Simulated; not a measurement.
# Trial structures of K2Li2C: starts and ends

Method: DFT PBE, scalar-relativistic, plane waves, PAW. Settings: cutoff 420 eV, Γ-centred meshes spaced at most about 0.3 Å⁻¹, and about 0.25 Å⁻¹ or finer for metals (2π included), Gaussian smearing. Collinear spin in cells that started with moments and kept them past the coarse steps, no spin elsewhere.

Each guess was relaxed in cell and atoms at zero pressure, within the symmetry of its start. All energies are static (0 K, no zero-point motion). Coordination counts K or Li atoms around C (for each partner element, those within 1.25 times its shortest distance or 1.15 times the sum of covalent radii, where it is the nearest in units of that sum or under 1.3; a plus sign parts groups by distance over the sum of covalent radii).

| guess | made from | start group | V start (Å³/atom) | end group | V end (Å³/atom) | coordination at the end | gap on mesh (eV) | largest moment (μB) | E over the lowest end (meV/atom) |
| --- | --- | --- | --- | --- | --- | --- | --- | --- | --- |
| 1 | random cell | P6/mmm | 21.7 | P6/mmm | 37.5 | C 2+6 | 0 | 0.5 | 297 |
| 2 | LaAl2Ge2 type | P-3m1 | 24.0 | P-3m1 | 26.2 | C 12 | 0 | - | 23 |
| 3 | YSi2Pt2 type | I4/mmm | 21.2 | I4/mmm | 28.9 | C 2 | 0 | 0.3 | 359 |
| 4 | BaB2Rh2 type | I4/mmm | 23.8 | I4/mmm | 30.8 | C 8 | 0 | 2.1 | 438 |
| 5 | AlFe2B2 type | Cmmm | 18.6 | Cmmm | 29.2 | C 2+8 | 0 | 0.8 | 329 |
| 6 | random cell | P4/mmm | 21.7 | ? | ? | ? | ? | ? | ? |
| 7 | random cell | P4/mmm | 25.9 | P4/mmm | 35.3 | C 6 | 0 | 0.5 | 0 |

Guess 6 as it starts:

```
CELL_PARAMETERS angstrom
4.05474 0.00000 0.00000
0.00000 4.05474 0.00000
0.00000 0.00000 6.59085
ATOMIC_POSITIONS crystal
K 0.50000 0.50000 0.79523
K 0.50000 0.50000 0.20477
Li 0.00000 0.50000 0.00000
Li 0.50000 0.00000 0.00000
C 0.00000 0.00000 0.00000
```

Problem. Predict the end of this guess and its energy over the lowest end.

Solution. It ends in space group P4/mmm (No. 123), with a = 4.100 Å, c = 9.649 Å, 32.4 Å³/atom and no gap, with moments up to 0.4 μB. It lies 43 meV/atom over the lowest end, above guess 2 and below guess 1. Counting K or Li atoms around C, this end has C 4 and the lowest (guess 7) has C 6.

```
CELL_PARAMETERS angstrom
4.09967 0.00000 0.00000
0.00000 4.09967 0.00000
0.00000 0.00000 9.64894
ATOMIC_POSITIONS crystal
K 0.50000 0.50000 0.73755
K 0.50000 0.50000 0.26245
Li 0.00000 0.50000 0.00000
Li 0.50000 0.00000 0.00000
C 0.00000 0.00000 0.00000
```

The zero of energy is the elements' standard structures at the same level; no fitted shifts are applied.

Problem. Is the lowest end bound against the elements?

Solution. No: its formation energy is +0.57 eV/atom. It can't be a ground state, since the elements alone are lower.

A magnetic state wasn't ruled out in cells without spin, among them P-3m1. The reference form of C is held partly by dispersion forces, which this level lacks. Another magnetic order may lie lower. Cells relaxed within their symmetry can be saddle points. A lower structure may well exist outside this small set. Some candidate types were left out of the draw beforehand, so a known form may be missing.

Time and hardware: 7 of the runs behind this (PBE cell relaxation; inputs of 5 atoms) needed 33 s to 6.7 min of wall time each (median 2.3 min), on one thread of Arm Neoverse V2. Launch command: `dft run input.yaml --threads 1 --pin off --max-ram 2560MiB --backend cpu --events-out ev --progress --plain --runs-dir out`. The hosts were shared, so the times are rough. The program was a development build.
